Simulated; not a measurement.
All numbers below come from DFT PBE, scalar-relativistic, plane waves, PAW. Settings: cutoff 420 eV, Γ-centred meshes spaced at most about 0.3 Å⁻¹, and about 0.25 Å⁻¹ or finer for metals (2π included), Gaussian smearing. No spin polarisation.

All energies are static (0 K, no zero-point motion).

Task: Order these relaxed structures of Sn₄AsSe by energy, lowest first, with the energy over the lowest of them.
A. Space group P4/mmm (No. 123), tetragonal, a = 6.508 Å, c = 4.139 Å. Around Sn lie 2 As at 3.07 Å, 2 Se at 3.12 Å and 4 Sn at 3.20–3.30 Å; As is surrounded by 8 Sn at 3.07 Å; around Se lie 8 Sn at 3.12 Å.
B. Space group Pm (No. 6), monoclinic, a = 4.525 Å, b = 4.188 Å, c = 8.904 Å, β = 90.1°. Around Sn on its first site lie 1 As at 2.78 Å, 2 Se at 2.83 Å, 1 Sn at 3.24 Å and 2 Se at 3.36 Å; Sn on its second site is surrounded by 2 As at 2.76 Å, 1 Se at 2.85 Å, 1 Sn at 3.08 Å and 2 As at 3.44 Å; As has 4 Sn at 2.76–2.92 Å and 2 Sn at 3.44 Å; Se has 3 Sn at 2.83–2.85 Å, 1 Sn at 3.07 Å and 2 Sn at 3.36 Å; 2 more sites not described.

Result: B (0 meV/atom), A (126 meV/atom). Counting As or Se atoms around Sn (for each partner element, those within 1.25 times its shortest distance or 1.15 times the sum of covalent radii, where it is the nearest in units of that sum or under 1.3; the shortest distance is added where it exceeds 1.18 times the sum of covalent radii; a slash parts the counts of unlike sites): B has Sn 1/1 from 3.1 Å/3+2; A has Sn 4 from 3.1 Å. Origin: A, invented; B, invented, then shaken at random and relaxed again.

In Pm, P4/mmm an odd number of electrons in the primitive cell allows no gap without spin; a larger cell or a magnetic state could open one. Cells relaxed within their symmetry can be saddle points. Some types were kept out of the candidates beforehand, so the set may lack a known form.
